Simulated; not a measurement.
## Two states of VPtO2

```
O Pt V
1.0
     1.44217    0.83264    5.95600
    -1.44217    2.49791    0.00000
     1.44217    4.16318   -5.95600
O Pt V
4 2 2
Direct
  0.25000 0.12500 0.87500
  0.75000 0.12500 0.37500
  0.25000 0.87500 0.62500
  0.75000 0.87500 0.12500
  0.00000 0.00000 0.00000
  0.50000 0.00000 0.50000
  0.00000 0.50000 0.50000
  0.50000 0.50000 0.00000
```

Single point with r2SCAN. Cutoff 500 eV, PAW datasets, 4×8×4 Γ-centred k mesh, fermi-dirac filling (width 0.1 eV).

State A: V7 up, V8 down (collinear spin). State B: Pt5 up, Pt6 up, V7 up, V8 up (collinear spin).

**Question.** Compare the two self-consistent states.

**Answer.** State B is lower by 21.9 meV an atom at zero smearing; in free energy at this smearing B lies -21.2 meV an atom from A.

```
state  free energy (meV/atom)  largest moment in a small sphere (μB)  net moment (μB/cell)  gap on mesh (eV)  pressure (GPa)  largest force (eV/Å)
    A                    21.2                                   1.07                  0.00             metal            39.3                  6.76
    B                     0.0                                   1.17                  3.93             metal            39.7                  6.45
```

Origin: a known structure type with other elements, at an estimated volume, so it need not be a known compound. Caveats: semilocal functionals often miss the gap of such magnets; the k mesh is coarse if the cell is a metal; atoms or cell far from equilibrium.

Timing: of two timed runs behind this (inputs of 8 atoms), the shorter needed 97 s of wall time and the longer 2 min, on one thread (processor not recorded). The program was a development build.
